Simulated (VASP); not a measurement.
The system is AlAu.

```xyz
2
Lattice="1.8380 1.0612 3.0468 -1.8380 1.0612 3.0468 0.0000 -2.1224 3.0468" Properties=species:S:1:pos:R:3 pbc="T T T"
Al    0.0000    0.0000    0.0000
Au    0.0000    0.0000    4.5702
```

The cell was built by a generator and needn't be a form met in nature.

| Quantity | Value |
| --- | --- |
| Program | VASP 6.6.1 |
| Task | relaxation of cell and atoms |
| Functional | PBE |
| Potentials or basis | VASP PAW PBE potentials, release 64 (Al, Au) |
| Cutoff | 600 eV |
| k mesh | 6 × 6 × 6 |
| Occupations | gaussian, width 0.1 eV |
| Spin | no spin polarisation |

At the start: pressure 7.3 GPa; volume 17.83 Å³/atom.

Q: Where does the relaxation end?

A: Over 15 steps the energy falls by 92.0 meV/atom and the volume is 17.55 Å³/atom (-1.6 %); space group R-3m (No. 166, to 0.05 Å).

Step by step:
```tsv
step	energy change (eV)	largest force (eV/Å)	pressure (GPa)	volume (Å³)
1	0.0000	0.0000	7.27	35.66
2	-0.0348	0.0000	-3.94	39.99
3	-0.0567	0.0000	-0.25	38.22
4	-0.0617	0.0000	-0.26	38.19
5	-0.0670	0.0000	-0.35	38.13
6	-0.0840	0.0000	-0.91	37.97
7	-0.1468	0.0000	-1.18	37.45
8	-0.1577	0.0000	-1.55	37.16
9	-0.1641	0.0000	-1.66	36.47
10	-0.1738	0.0000	1.26	35.11
11	-0.1739	0.0000	1.78	34.91
12	-0.1760	0.0000	2.35	34.62
13	-0.1762	0.0000	2.60	34.52
14	-0.1800	0.0000	1.94	34.66
15	-0.1839	0.0000	0.05	35.10
```

Final structure:
```
Al Au
1.0
     1.60480    0.92653    3.93466
    -1.60480    0.92653    3.93466
     0.00000   -1.85306    3.93466
Al Au
1 1
Cartesian
  0.0000 0.0000 0.0000
  0.0000 0.0000 5.9020
```

Run time: the PBE cell relaxation behind this (2 atoms in its input) needed 2.3 min of wall time on one MPI rank of Intel Xeon Platinum 8488C (Sapphire Rapids). The command was `mpirun -np 1 vasp_std > vasp.out`. The host was shared with other jobs.
